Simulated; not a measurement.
Theory: DFT PBE, scalar-relativistic, plane waves, PAW. All cells share a 420 eV cutoff and Γ-centred k meshes spaced about 0.3 Å⁻¹ or finer (0.25 for metals, 2π included). No spin polarisation in the final relaxations.

Each of these unrelaxed guesses is relaxed in cell and atoms within its symmetry. A guess keeps its type if space group and coordination stay and the shape of the cell changes little (axis ratios within about 15 %, angles within 6°); the volume may change.

1. LiAl3O

```
Li Al O
1.0
     2.34272   -3.17350    0.00000
     2.34272    3.17350    0.00000
    -2.07769    0.00000    5.36837
Li Al O
1 3 1
Direct
  0.50000 0.50000 0.00000
  0.00000 0.00000 0.00000
  0.24855 0.75145 0.50000
  0.75145 0.24855 0.50000
  0.00000 0.00000 0.50000
```

2. BeCd3S4

```
Be Cd S
1.0
    -2.87697    2.87697    5.67541
     2.87697   -2.87697    5.67541
     2.87697    2.87697   -5.67541
Be Cd S
1 3 4
Direct
  0.00000 0.00000 0.00000
  0.75000 0.25000 0.50000
  0.50000 0.50000 0.00000
  0.25000 0.75000 0.50000
  0.69636 0.09992 0.00000
  0.90008 0.90008 0.59644
  0.30364 0.30364 0.40356
  0.09992 0.69636 0.00000
```

3. In4PtSe

```
In Pt Se
1.0
     4.62000    0.00000    0.00000
     0.00000    4.62000    0.00000
     0.00000    0.00000    6.53000
In Pt Se
4 1 1
Direct
  0.00000 0.50000 0.76500
  0.50000 0.00000 0.76500
  0.00000 0.50000 0.23500
  0.50000 0.00000 0.23500
  0.00000 0.00000 0.00000
  0.50000 0.50000 0.50000
```

Question: Which keep their type?

Answer: Guesses 2 and 3 keep their type.

```
guess  kept  start group  end group  V start (Å³/atom)  V end  b/a and c/a, end over start  nearest neighbours start  nearest neighbours end
    1    no         C2/m       C2/m               16.0   14.3                   0.84, 0.54         Al 1/2, Li 2, O 2       Al 1/6, Li 2, O 4
    2   yes        I-42m      I-42m               23.5   22.5                   1.00, 1.00           Be 4, Cd 4, S 1         Be 4, Cd 4, S 1
    3   yes       P4/mmm     P4/mmm               23.2   26.6                   1.00, 1.07          In 5, Pt 8, Se 8        In 5, Pt 8, Se 8
```

Neighbours count within 15 % of an atom's shortest distance; end groups are read at 0.02 Å (0.05 Å in metals).

These runs have no spin–orbit coupling, which can matter for Pt. Kohn–Sham gaps at this level usually fall short of measured ones. With atoms moved at random, BeCd3S4 I-42m came back. The In4PtSe P4/mmm cell has imaginary phonons, to 29i cm⁻¹ on its k mesh, which in a cell without a gap can be an artefact. Without a clear test, and held by symmetry: LiAl3O C2/m.

In counts of neighbours, a slash parts the counts of unlike sites.

Run times: 6 of the runs behind this (PBE cell relaxation; inputs of 5 to 8 atoms) took 26 s to 3.8 min of wall time each (median 77 s), on one thread of AMD EPYC 7R43 (Zen 3) or Intel Xeon Platinum 8259CL (Skylake/Cascade Lake). Launch command: `dft run input.yaml --threads 1 --pin off --max-ram 2560MiB --backend cpu --events-out ev --progress --plain --runs-dir out`. The hosts were shared with other jobs. The program was a development build.
